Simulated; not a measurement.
Method: DFT PBE, scalar-relativistic, plane waves, PAW. Settings: cutoff 420 eV, Γ-centred meshes spaced at most about 0.3 Å⁻¹, and about 0.25 Å⁻¹ or finer for metals (2π included), Gaussian smearing. Collinear spin in cells that started with moments and kept them past the coarse steps, no spin elsewhere.

Temperature and zero-point effects are left out.

Two relaxed structures of TiWSe3:

A. (site moments Ti 2.1; W 0.5 μB) Space group Pm-3m (No. 221), cubic, a = 4.933 Å. Ti is surrounded by 12 Se at 3.49 Å; W is surrounded by 6 Se at 2.47 Å; Se is surrounded by 2 W at 2.47 Å, 4 Ti at 3.49 Å and 8 Se at 3.49 Å.

B. (site moments Ti 0.4; W 3.6; Se -0.2 (×3) μB) Space group Pm-3m (No. 221), cubic, a = 4.888 Å. Ti is surrounded by 6 Se at 2.44 Å; around W lie 12 Se at 3.46 Å; around Se lie 2 Ti at 2.44 Å, 4 W at 3.46 Å and 8 Se at 3.46 Å.

**Question.** Which placement of the atoms is lower in energy, and by how much?

**Answer.** A is lower, by 210 meV/atom. The two share one framework of sites and differ in which element sits where. A has the cubic perovskite type, space group Pm-3m (No. 221), 24.0 Å³/atom and no gap on its mesh; B has the cubic perovskite type, space group Pm-3m (No. 221), 23.4 Å³/atom and no gap. Counting Se atoms around Ti and W (those within 1.25 times the shortest such distance or 1.15 times the sum of covalent radii, 1.27 where that leaves under three; the shortest distance is added where it exceeds 1.18 times the sum of covalent radii), A has Ti 12 from 3.5 Å, W 6 and B has Ti 6, W 12 from 3.5 Å. Even the lower one lies +0.45 eV/atom against the reference forms of the elements (uncorrected), so neither is stable at this level. Both come from invented guesses. A third cell relaxed alike, in P4mm, lies 0.43 eV/atom below the lower of the two.

These runs have no spin–orbit coupling, which can matter for W. The magnetic state reached may not be the lowest. Cells relaxed within their symmetry can be saddle points.

Cost: 3 of the runs behind this (PBE cell relaxation; inputs of 5 atoms) needed 58 s to 5.7 min of wall time each, on one thread of Arm Neoverse V2. Launch command: `dft run input.yaml --threads 1 --pin off --max-ram 2560MiB --backend cpu --events-out ev --progress --plain --runs-dir out`. The hosts were shared with other jobs. The program was a development build.
